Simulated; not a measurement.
**CsRbPdC$_{2}$, a cell with a point defect**

```xyz
5
Lattice="2.6740 4.4910 -0.1995 -2.8882 4.6147 -0.1008 -0.0974 -0.1711 5.1280" Properties=species:S:1:pos:R:3 pbc="T T T"
C     2.5937    4.4628    1.7587
C     2.5989    4.3617    2.9763
Rb   -0.1115    2.9625    1.3306
Cs   -0.2246    5.9323    3.5088
Pd    2.6161    4.4404   -0.1432
```

Single point with PBE, no spin polarisation. Cutoff 420 eV, PAW datasets, 4×4×4 (shifted by 0.5, 0.5, 0 steps) k mesh, fermi-dirac filling (width 0.1264 eV).

**Electronic structure.** The gap on the k mesh is 1.76 eV; the mesh may miss the band edges, so the true gap of this level can be smaller.
**Stress.** The pressure is 6.1 GPa (compression positive), so with the atoms held at these fractions the cell would first expand; the forces are large, so a full relaxation may end otherwise. The principal stresses 1.6, 3.7, 12.9 GPa differ, so its shape would change too.
**Formation energy.** 0.10 eV an atom against the elements' usual phases (free molecules for gases, crystals otherwise, with no correction for O₂ or N₂), so at this geometry it isn't bound against them. Relaxing would lower it.
**Forces.** The largest is on C2: 3.54 eV/Å, components (-0.21, -0.17, 3.53). It makes 176° with the line to a nearest neighbour, C1 at 1.22 Å, pointing away from it.

Origin: a cell with a point defect, so it need not be a known compound. Caveats: an odd or shifted mesh can miss the band edges, so this level's true gap may be smaller; atoms or cell far from equilibrium.

The run behind this (5 atoms in its input) needed 20 s on 2 threads (processor not recorded). Command: `dft run input.yaml --threads 2 --pin off --max-ram 2560MiB --backend cpu --events-out ev --progress --plain --runs-dir out`. The program was a development build.
